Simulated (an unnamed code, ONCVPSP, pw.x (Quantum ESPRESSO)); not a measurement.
Equation-of-state test of one ONCV potential (oxygen)

ONCVPSP 4.0.1.1 (patched build) input, shortened (lines: element, Z, core and valence counts, functional; n l f; lmax; l rc ep ncon nbas qcut; lloc lpopt rc5 dvloc0; l nproj debl; icmod fcfact rcfact), PBE, scalar-relativistic:

```
  O 8.00    1    2        4      upf
    1    0    2.00
    2    0    2.00
    2    1    4.00
    2
    0    0.70    0.00    4    7   11.30
    1    1.60    0.00    4    8   10.30
    2    1.50    0.05    5    9    6.20
    4    5    0.70   -1.00
    0    2    1.80
    1    2    0.40
    2    2    1.90
    2    0.25    0.80
```

Atomic tests: cutoffs needed: 43 Ha and 55 Ha (the cutoffs (Ha) at which the residual kinetic energy of the hardest occupied pseudo-wave falls to 1 and 0.1 mHa per electron); ghost test: no bound ghost flagged; GHOST(+) flagged for d at 184.8 eV; largest excitation error: +797 meV (all-electron minus pseudo) for 2s2 2p1, out of 4 test configurations.

Crystal test: fcc O in pw.x 7.5, no spin, 18³ k-points, Fermi–Dirac smearing 0.01 Ry, cutoffs 130/520 Ry. The reference is all-electron LAPW (unnamed code) with the same functional, mesh and smearing; V0 and B0 come from Birch–Murnaghan fits to the pressures at five volumes. Errors are pseudo minus all-electron; Δ is the rms difference of the E(V) curves that follow from these fits, minima aligned, over ±6 % about the mean V0. Mesh and smearing are coarse, so the numbers serve the comparison and aren't converged zero-temperature values; the lattice is a test structure that the element need not adopt. Spin polarisation is left out.

All-electron: a0 = 3.181 Å (V0 = 8.05 Å³/atom), B0 = 135.7 GPa.

Problem. How far does the potential miss the all-electron equation of state?

Solution. mean pressure error (GPa): -0.10; a0 (Å): 3.181; a0 error (%): -0.02; B0 error (%): +0.0; Δ (meV/atom): 0.2.

| V (Å³/atom) | P all-electron (GPa) | P pseudo (GPa) |
| --- | --- | --- |
| 7.639 | 8.07 | 7.95 |
| 7.840 | 3.82 | 3.71 |
| 8.041 | 0.14 | 0.05 |
| 8.242 | -3.03 | -3.12 |
| 8.443 | -5.77 | -5.84 |

Problem. At the middle volume, how do free energy and pressure move when the wave cutoff is lowered (ecutrho kept at four times it)?

Solution.

```csv
cutoff (Ry),shift of F (meV/atom),shift of P (GPa)
58,+675.8,-44.14
78,+110.2,-10.83
104,+5.6,-1.12
```

The run at the middle volume (195 k-points, 6 iterations) took about 16 s on one core of a shared host (Intel(R) Xeon(R) Platinum 8559C, 192 threads, 1488 GiB, load 61).
